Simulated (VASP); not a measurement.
# GaN: stacking-fault energies

GaN, F-43m (no. 216), 16 atoms in the cell. PBE, tilted supercell; PAW potentials Ga_d, N (PBE set).

Layers: 8; Slip plane: (111); Slip vector: 1/6<112>.

## Input

INCAR.step1:
```
SYSTEM = GaN
PREC = Accurate
ENCUT = 600
EDIFF = 1E-7
ISMEAR = 0
SIGMA = 0.05
ALGO = Normal
LREAL = .False.
LASPH = .True.
NELM = 100
LWAVE = .False.
LCHARG = .False.
IBRION = 2
NSW = 30
ISIF = 3
EDIFFG = -0.005
KPAR = 4
```

INCAR.step2:
```
SYSTEM = GaN
PREC = Accurate
ENCUT = 500
EDIFF = 1E-6
ISMEAR = 0
SIGMA = 0.05
ALGO = Normal
LREAL = .False.
LASPH = .True.
NELM = 100
LWAVE = .False.
LCHARG = .False.
KPAR = 4
NCORE = 1
```

INCAR.step3, as INCAR.step2 but for:
```
+ IBRION = 2
+ NSW = 20
+ EDIFFG = -0.02
```

KPOINTS.step1:
```
k-points
0
Gamma
  9 9 9
```

KPOINTS.step2:
```
Automatic mesh
0
Gamma
  6 6 1
  0 0 0
```

POSCAR.step1:
```
GaN
1.0
    0.0000000000      2.2535006100      2.2535006100
    2.2535006100      0.0000000000      2.2535006100
    2.2535006100      2.2535006100      0.0000000000
Ga N
1 1
Direct
    0.0000000000      0.0000000000      0.0000000000
    0.7500000000      0.7500000000      0.7500000000
```

POSCAR.step2:
```
GaN
1.0
    2.2740919023     -2.2740919023      0.0000000000
    0.0000000000      2.2740919023     -2.2740919023
   13.6445514136     11.3704595114     11.3704595114
Ga N
8 8
Direct
    0.2500000000      0.6250000000      0.1093750000
    0.5000000000      0.2500000000      0.2343750000
    0.7500000000      0.8750000000      0.3593750000
    0.0000000000      0.5000000000      0.4843750000
    0.2500000000      0.1250000000      0.6093750000
    0.5000000000      0.7500000000      0.7343750000
    0.7500000000      0.3750000000      0.8593750000
    0.0000000000      0.0000000000      0.9843750000
    0.3125000000      0.6562500000      0.0156250000
    0.5625000000      0.2812500000      0.1406250000
    0.8125000000      0.9062500000      0.2656250000
    0.0625000000      0.5312500000      0.3906250000
    0.3125000000      0.1562500000      0.5156250000
    0.5625000000      0.7812500000      0.6406250000
    0.8125000000      0.4062500000      0.7656250000
    0.0625000000      0.0312500000      0.8906250000
```

POSCAR.step3:
```
GaN
1.0
    2.2740919023     -2.2740919023      0.0000000000
    0.0000000000      2.2740919023     -2.2740919023
   13.2655360966     11.5599671699     11.5599671699
Ga N
8 8
Selective dynamics
Direct
    0.2682291670      0.6341145830      0.1093750000  F F T
    0.5390625000      0.2695312500      0.2343750000  F F T
    0.8098958330      0.9049479170      0.3593750000  F F T
    0.0807291670      0.5403645830      0.4843750000  F F T
    0.3515625000      0.1757812500      0.6093750000  F F T
    0.6223958330      0.8111979170      0.7343750000  F F T
    0.8932291670      0.4466145830      0.8593750000  F F T
    0.1640625000      0.0820312500      0.9843750000  F F T
    0.3151041670      0.6575520830      0.0156250000  F F T
    0.5859375000      0.2929687500      0.1406250000  F F T
    0.8567708330      0.9283854170      0.2656250000  F F T
    0.1276041670      0.5638020830      0.3906250000  F F T
    0.3984375000      0.1992187500      0.5156250000  F F T
    0.6692708330      0.8346354170      0.6406250000  F F T
    0.9401041670      0.4700520830      0.7656250000  F F T
    0.2109375000      0.1054687500      0.8906250000  F F T
```

POSCAR.step4:
```
GaN
1.0
    2.2740919023     -2.2740919023      0.0000000000
    0.0000000000      2.2740919023     -2.2740919023
   12.8865207795     11.7494748284     11.7494748284
Ga N
8 8
Selective dynamics
Direct
    0.2864583330      0.6432291670      0.1093750000  F F T
    0.5781250000      0.2890625000      0.2343750000  F F T
    0.8697916670      0.9348958330      0.3593750000  F F T
    0.1614583330      0.5807291670      0.4843750000  F F T
    0.4531250000      0.2265625000      0.6093750000  F F T
    0.7447916670      0.8723958330      0.7343750000  F F T
    0.0364583330      0.5182291670      0.8593750000  F F T
    0.3281250000      0.1640625000      0.9843750000  F F T
    0.3177083330      0.6588541670      0.0156250000  F F T
    0.6093750000      0.3046875000      0.1406250000  F F T
    0.9010416670      0.9505208330      0.2656250000  F F T
    0.1927083330      0.5963541670      0.3906250000  F F T
    0.4843750000      0.2421875000      0.5156250000  F F T
    0.7760416670      0.8880208330      0.6406250000  F F T
    0.0677083330      0.5338541670      0.7656250000  F F T
    0.3593750000      0.1796875000      0.8906250000  F F T
```

POSCAR.step5:
```
GaN
1.0
    2.2740919023     -2.2740919023      0.0000000000
    0.0000000000      2.2740919023     -2.2740919023
   12.5075054625     11.9389824869     11.9389824869
Ga N
8 8
Selective dynamics
Direct
    0.3046875000      0.6523437500      0.1093750000  F F T
    0.6171875000      0.3085937500      0.2343750000  F F T
    0.9296875000      0.9648437500      0.3593750000  F F T
    0.2421875000      0.6210937500      0.4843750000  F F T
    0.5546875000      0.2773437500      0.6093750000  F F T
    0.8671875000      0.9335937500      0.7343750000  F F T
    0.1796875000      0.5898437500      0.8593750000  F F T
    0.4921875000      0.2460937500      0.9843750000  F F T
    0.3203125000      0.6601562500      0.0156250000  F F T
    0.6328125000      0.3164062500      0.1406250000  F F T
    0.9453125000      0.9726562500      0.2656250000  F F T
    0.2578125000      0.6289062500      0.3906250000  F F T
    0.5703125000      0.2851562500      0.5156250000  F F T
    0.8828125000      0.9414062500      0.6406250000  F F T
    0.1953125000      0.5976562500      0.7656250000  F F T
    0.5078125000      0.2539062500      0.8906250000  F F T
```

POSCAR.step6:
```
GaN
1.0
    2.2740919023     -2.2740919023      0.0000000000
    0.0000000000      2.2740919023     -2.2740919023
   12.1284901454     12.1284901454     12.1284901454
Ga N
8 8
Selective dynamics
Direct
    0.3229166670      0.6614583330      0.1093750000  F F T
    0.6562500000      0.3281250000      0.2343750000  F F T
    0.9895833330      0.9947916670      0.3593750000  F F T
    0.3229166670      0.6614583330      0.4843750000  F F T
    0.6562500000      0.3281250000      0.6093750000  F F T
    0.9895833330      0.9947916670      0.7343750000  F F T
    0.3229166670      0.6614583330      0.8593750000  F F T
    0.6562500000      0.3281250000      0.9843750000  F F T
    0.3229166670      0.6614583330      0.0156250000  F F T
    0.6562500000      0.3281250000      0.1406250000  F F T
    0.9895833330      0.9947916670      0.2656250000  F F T
    0.3229166670      0.6614583330      0.3906250000  F F T
    0.6562500000      0.3281250000      0.5156250000  F F T
    0.9895833330      0.9947916670      0.6406250000  F F T
    0.3229166670      0.6614583330      0.7656250000  F F T
    0.6562500000      0.3281250000      0.8906250000  F F T
```

Commands (each step's output is kept before the next begins):
```
cat potpaw_PBE.64/Ga_d/POTCAR potpaw_PBE.64/N/POTCAR > POTCAR
cp INCAR.step1 INCAR
cp KPOINTS.step1 KPOINTS
cp POSCAR.step1 POSCAR
mpirun -np 4 vasp_std > vasp.out
rm WAVECAR CHG
cp INCAR.step2 INCAR
cp KPOINTS.step2 KPOINTS
cp POSCAR.step2 POSCAR
mpirun -np 4 vasp_std > vasp.out
rm WAVECAR CHG
cp INCAR.step3 INCAR
cp POSCAR.step3 POSCAR
mpirun -np 4 vasp_std > vasp.out
rm WAVECAR CHG
cp POSCAR.step4 POSCAR
mpirun -np 4 vasp_std > vasp.out
rm WAVECAR CHG
cp POSCAR.step5 POSCAR
mpirun -np 4 vasp_std > vasp.out
rm WAVECAR CHG
cp POSCAR.step6 POSCAR
mpirun -np 4 vasp_std > vasp.out
```

## Result

- Stable fault (mJ/m²): -38
- Highest of the places run (mJ/m²): 1649
- Fault area a cell (Å²): 8.957

Energy along the slip:

| Share of the slip vector | mJ/m² |
|---|---|
| 0.00 | 0 |
| 0.25 | 1008 |
| 0.50 | 1649 |
| 0.75 | 1005 |
| 1.00 | -38 |

Limits: the atoms relax along the third lattice vector alone, which leans a little with the slip; the slip tilts the cell and so moves its k mesh: energies under about 10 mJ/m² aren't resolved.

VASP 6.6.1 took 2327 s on 4 cores (Intel Xeon Platinum 8259CL @ 2.50GHz (Skylake/Cascade Lake)), a shared host.
